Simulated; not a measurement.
An input:

```yaml
crystal:
  lattice:
    - [4.3211794313, 0.0, 0.0]
    - [-2.1605897156, 3.7422511618, 0.0]
    - [0.0, 0.0, 2.300800429]
  atoms:
    - { symbol: V, position: [1.0, 1.0, 0.0] }
    - { symbol: V, position: [0.3333333333, 0.6666666667, 0.5] }
    - { symbol: V, position: [0.6666666667, 0.3333333333, 0.5] }
hamiltonian:
  xc: blyp
  pseudopotentials:
    kind: paw
    paw:
      V: "pseudopotentials/V.paw"
basis:
  ecutwfc: 420
  fft_grid_basis: typed
kpoints:
  mp_grid: { grid: [9, 9, 15], shift: [0, 0, 0] }
magnetization:
  spin_polarized: false
scf:
  occupations: { method: fermi_dirac, width: 0.1 }
  lower_state_search: "off"
output:
  stress: true
```

Terminal output

```
Engine: dft, aarch64-unknown-linux-gnu
Pseudopotentials: kind: paw
Pseudopotential: V, paw, valence charge 13, recommended cutoff 420 eV (normal) 
Functional definition: BLYP
  parameter beta = 0.0042
  parameter a = 0.04918
  parameter b = 0.132
  parameter c = 0.2533
  parameter d = 0.349
  exchange = b88_x(beta = beta)
  correlation = lyp_c(a = a, b = b, c = c, d = d)
Crystal: 3 atoms, lattice volume = 37.206 Å³
Basis set: ecut = 420 eV, 733 PW (Γ), exchange–correlation on 60×60×32 points (8 copies of the dense FFT grid, shifted against one another)
Bands: 24, of which v1, the nominal top of the filled ones, is band 20 counted from 1 (19 counted from 0)
Symmetry: 24 space group operations
Space group: P6/mmm (ITA 191), of the structure as read, at distance tolerance 3.3e-5 Å
k-points: 96 of 1215
Non-local potential: V, projectors of the file, l = 0: 3, l = 1: 2, l = 2: 3, l = 3: 1
PAW form: soft (Blöchl's): semilocal exchange-correlation on the pseudo side does not see the compensation charge
PAW frozen core: V, regenerated for the run's functional, and the local potential with it (the file was generated under x = pbe(κ = 0.804, μ = 0.2195149727645171), c = pbe(β = 0.06672455060314922))
PAW one-centre angular grid: V, 590 points (default); XC on 64 Gauss nodes
Initial density: superposition of atomic densities (neutral atoms: chi_scale 0, normalization atom), corrected by the library's trained network
Initial wavefunctions: pseudopotential atomic-orbital guess
Functional: x = b88, c = lyp
SCF iter   1: F=—  HF=-8756.177486 eV  |F-HF|=—  |Δ(HF+E_count)|=         —  Δρ=2.47e-2  dr2=2.07e-1  ethr=1.77e-3  ⟨swp⟩=3.4  Hψ=7354  notcnv=0
SCF iter   2: F=—  HF=-8756.137045 eV  |F-HF|=—  |Δ(HF+E_count)|=   4.04e-2  Δρ=1.11e-2  dr2=4.84e-2  ethr=5.31e-4  ⟨swp⟩=2.4  Hψ=3959  notcnv=0
SCF iter   3: F=—  HF=-8756.128448 eV  |F-HF|=—  |Δ(HF+E_count)|=   8.60e-3  Δρ=1.75e-3  dr2=8.50e-4  ethr=1.24e-4  ⟨swp⟩=2.0  Hψ=3350  notcnv=0
SCF iter   4: F=—  HF=-8756.128546 eV  |F-HF|=—  |Δ(HF+E_count)|=   9.74e-5  Δρ=3.62e-4  dr2=2.61e-5  ethr=2.18e-6  ⟨swp⟩=2.9  Hψ=4323  notcnv=0
SCF iter   5: F=—  HF=-8756.128600 eV  |F-HF|=—  |Δ(HF+E_count)|=   5.46e-5  Δρ=6.45e-5  dr2=1.01e-6  ethr=6.70e-8  ⟨swp⟩=2.1  Hψ=3259  notcnv=0
SCF iter   6: F=-8756.128600 eV  HF=-8756.128600 eV  |F-HF|=6.56e-8  |Δ(HF+E_count)|=   5.61e-8  Δρ=1.88e-5  dr2=9.40e-8  ethr=2.56e-10  ⟨swp⟩=4.0  Hψ=7282  notcnv=0
SCF 1 converged in 6 iterations: F = -8756.128600 eV  dr2 = 9.40e-8
SCF converged after 6 iterations
Free energy (F): -8756.128600 eV
Harris-Foulkes:  -8756.128600 eV  (|F-HF|=6.56e-8)
Internal energy: -8756.019993 eV  (E = F + TS)
E sigma→0 (E₀):  -8756.074297 eV
Entropy (-TS):   -0.108607 eV (-36.202 meV/atom)
Fermi energy:    18.863202 eV
--- Per-component energies (eV) ---
  E_band       = -348.202390
  E_kinetic    = 1019.746870
  E_local      = -2553.483507  (includes V_loc(G=0)·N_el)
  E_nonlocal   = -131.430009
  E_hartree    = 1203.460863
  E_xc         = -387.787423
  E_vxc        = -490.884985  (∫ρ·V_xc dr)
  E_paw        = -3368.933408  (= ΣΔE_a)
  E_vpaw       = -599.059203  (= ΣTr[D̂ρ^β])
  E_aug_tail   = 0.000885  (compensation charges beyond the density's cutoff)
  E_ewald      = -4537.641913
  E_core_change = 0.047648  (= ΣΔE_core)
  E_smearing   = -0.108607  (= −TS)
  E_closure    = -0.000000  (closes the sum)
  Σ components = -8756.128600   (vs F -8756.128600, Δ=0.00e0)
--- Stress (GPa, compression-positive) ---
       25.746454      -0.000000      -0.000000
       -0.000000      25.746454      -0.000000
       -0.000000      -0.000000      27.584763
  P = ⅓ Tr σ = 26.3592 GPa (263.592 kbar)
```

The BLYP equation of state behind this (3 atoms in its input) needed 2.2 s of wall time on 2 threads of Arm Neoverse V1. The host was shared, so the time is rough. The program was a development build.
